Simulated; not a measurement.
NaBeH$_{3}$, a slab in vacuum

```
CELL_PARAMETERS angstrom
3.28267 0.00000 0.00000
0.00784 -3.29069 0.00000
0.00000 0.00000 22.22487
ATOMIC_POSITIONS crystal
Na 0.45627 0.46310 0.38630
Na 0.46526 0.52421 0.52944
Be 0.96577 0.03367 0.46501
Be 0.00605 0.93886 0.60305
H 0.09216 0.07382 0.38245
H 0.02785 0.94909 0.53226
H 0.99953 0.50886 0.45757
H 0.96993 0.54736 0.61755
H 0.52265 0.01881 0.46274
H 0.50554 0.02059 0.60742
```

The numbers come from plane-wave PAW DFT: r2SCAN, dipole correction along c, no spin polarisation, 500 eV, 6×6×1 (shifted by 0.5, 0.5, 0 steps) k points, gaussian occupations (width 0.2495 eV). Nothing was relaxed.

- Forces: The largest is on H5: 2.09 eV/Å, components (-1.54, 1.41, 0.11). It makes 173° with the line to a nearest neighbour, Na1 at 1.76 Å, pointing away from it.
- Formation energy: 0.04 eV an atom against the elements' usual phases (free molecules for gases, crystals otherwise, with no correction for O₂ or N₂), too near zero to call. Relaxing would lower it.
- Charges: Bader charges in e: Na +0.84, Be +1.64, H -0.86 to -0.79. In the mean Be gives up most and H takes most.
- Electronic structure: The gap on the k mesh is 2.39 eV; the mesh may miss the band edges, so the true gap of this level can be smaller.

Origin: a slab in vacuum, so it need not be a known compound. Caveats: the exchange-correlation potential is rough where the density is thin; an odd or shifted mesh can miss the band edges, so this level's true gap may be smaller; atoms or cell far from equilibrium; wide smearing; stress is the mean over slab and vacuum.

Cost: the run behind this (10 atoms in its input) took 1.8 min of wall time on 2 threads (processor not recorded). The program was a development build.
